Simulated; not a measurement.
All numbers below come from DFT PBE, scalar-relativistic, plane waves, PAW, and for the lanthanide a 4f-in-core norm-conserving potential. All cells share a 630 eV cutoff and Γ-centred k meshes spaced at most about 0.3 Å⁻¹ (about 0.25 or finer for metals, 2π included). No spin polarisation.

These are static total energies at zero pressure.

Two relaxed structures of DyBe₂F₂:

1.

```cif
data_structure
_symmetry_space_group_name_H-M 'P4/mmm'
_symmetry_Int_Tables_number 123
_cell_length_a 3.9033
_cell_length_b 3.9033
_cell_length_c 4.3071
_cell_angle_alpha 90.000
_cell_angle_beta 90.000
_cell_angle_gamma 90.000
_cell_volume 65.62
loop_
_atom_site_label
_atom_site_type_symbol
_atom_site_symmetry_multiplicity
_atom_site_Wyckoff_symbol
_atom_site_fract_x
_atom_site_fract_y
_atom_site_fract_z
_atom_site_occupancy
Dy1 Dy 1 a 0.00000 0.00000 0.00000 1
Be1 Be 2 h 0.50000 0.50000 0.77710 1
F1 F 2 e 0.50000 0.00000 0.50000 1
```

2.

```cif
data_structure
_symmetry_space_group_name_H-M 'P6/mmm'
_symmetry_Int_Tables_number 191
_cell_length_a 3.9769
_cell_length_b 3.9769
_cell_length_c 8.0589
_cell_angle_alpha 90.000
_cell_angle_beta 90.000
_cell_angle_gamma 120.000
_cell_volume 110.38
loop_
_atom_site_label
_atom_site_type_symbol
_atom_site_symmetry_multiplicity
_atom_site_Wyckoff_symbol
_atom_site_fract_x
_atom_site_fract_y
_atom_site_fract_z
_atom_site_occupancy
Dy1 Dy 1 b 0.00000 0.00000 0.50000 1
Be1 Be 2 e 0.00000 0.00000 0.86799 1
F1 F 2 d 0.33333 0.66667 0.50000 1
```

Problem. Which would you expect to be lower, and how large is the difference?

Solution. Cell 2 is lower, by 182 meV/atom. Cell 1 has space group P4/mmm (No. 123), 13.1 Å³/atom and no gap on its mesh; cell 2 has space group P6/mmm (No. 191), 22.1 Å³/atom and no gap. Counting F atoms around Be and Dy (those within 1.25 times the shortest such distance or 1.15 times the sum of covalent radii, 1.27 where that leaves under three; the shortest distance is added where it exceeds 1.18 times the sum of covalent radii), cell 1 has Dy 8, Be 4 from 2.3 Å and cell 2 has Dy 6, Be 6 from 3.8 Å. The lower one is the more open, so pressure narrows the difference. In cell 1, Dy is surrounded by 8 F at 2.91 Å and 8 Be at 2.92 Å; Be is surrounded by 1 Be at 1.92 Å, 4 F at 2.29 Å, 1 Be at 2.39 Å and 4 Dy at 2.92 Å; F has 4 Be at 2.29 Å, 4 F at 2.76 Å and 4 Dy at 2.91 Å. In cell 2, Dy has 6 F at 2.30 Å and 2 Be at 2.97 Å; Be has 1 Be at 2.13 Å and 1 Dy at 2.97 Å; around F lie 3 F at 2.30 Å and 3 Dy at 2.30 Å. Both come from invented guesses. The lowest form computed isn't among them: it has space group Cmmm (No. 65), 23.5 Å³/atom and lies 175 meV/atom below the best shown.

In P4/mmm, P6/mmm an odd number of valence electrons (the lanthanide is held trivalent, its 4f shell in the core) allows no gap without spin; another valence of the lanthanide, a larger cell or a magnetic state could open one. Cells relaxed within their symmetry can be saddle points. Some structure types and database cells were kept out of the candidates from the start, so a known form may be missing.

The lanthanide is trivalent by construction, without f bands, f moments or other valences.
